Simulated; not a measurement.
The calculation used an electronic-structure code, DFT PBE, scalar-relativistic, plane waves, PAW. All cells share a 420 eV cutoff and Γ-centred k meshes spaced at most about 0.3 Å⁻¹ (about 0.25 or finer for metals, 2π included). No spin polarisation.

Temperature and zero-point effects are left out.

Compare these two cells of Sc2Ta, each relaxed at this level.

A.

```
CELL_PARAMETERS angstrom
3.13073 0.00000 0.00000
-1.56536 2.71129 0.00000
0.00000 0.00000 15.33521
ATOMIC_POSITIONS crystal
Sc 0.33333 0.66667 0.90882
Sc 0.66667 0.33333 0.40882
Sc 0.33333 0.66667 0.59118
Sc 0.66667 0.33333 0.09118
Ta 0.33333 0.66667 0.25000
Ta 0.66667 0.33333 0.75000
```

B.

```
CELL_PARAMETERS angstrom
4.82384 -2.74209 0.00000
4.82384 2.74209 0.00000
0.00000 0.00000 4.90662
ATOMIC_POSITIONS crystal
Sc 0.83071 0.48787 0.25000
Sc 0.48787 0.83071 0.75000
Sc 0.51213 0.16929 0.25000
Sc 0.16929 0.51213 0.75000
Ta 0.85908 0.14092 0.75000
Ta 0.14092 0.85908 0.25000
```

Question: Which arrangement of the elements on these sites is preferred, and by what margin?

Answer: B is lower, by 47 meV/atom. The two share one framework of sites and differ in which element sits where. A has the 2H molybdenite type, space group P6_3/mmc (No. 194), 21.7 Å³/atom and no gap on its mesh; B has Sc and Ta ordered on hcp sites, space group Cmcm (No. 63), 21.6 Å³/atom and no gap. Counting all near atoms (those within 1.25 times the shortest distance at each site), A and B both have Sc 12, Ta 12. Even the lower one lies +0.10 eV/atom against the reference forms of the elements (uncorrected), so neither is stable at this level. Both come from invented guesses.

These runs have no spin–orbit coupling, which can matter for Ta. Cells relaxed within their symmetry can be saddle points.
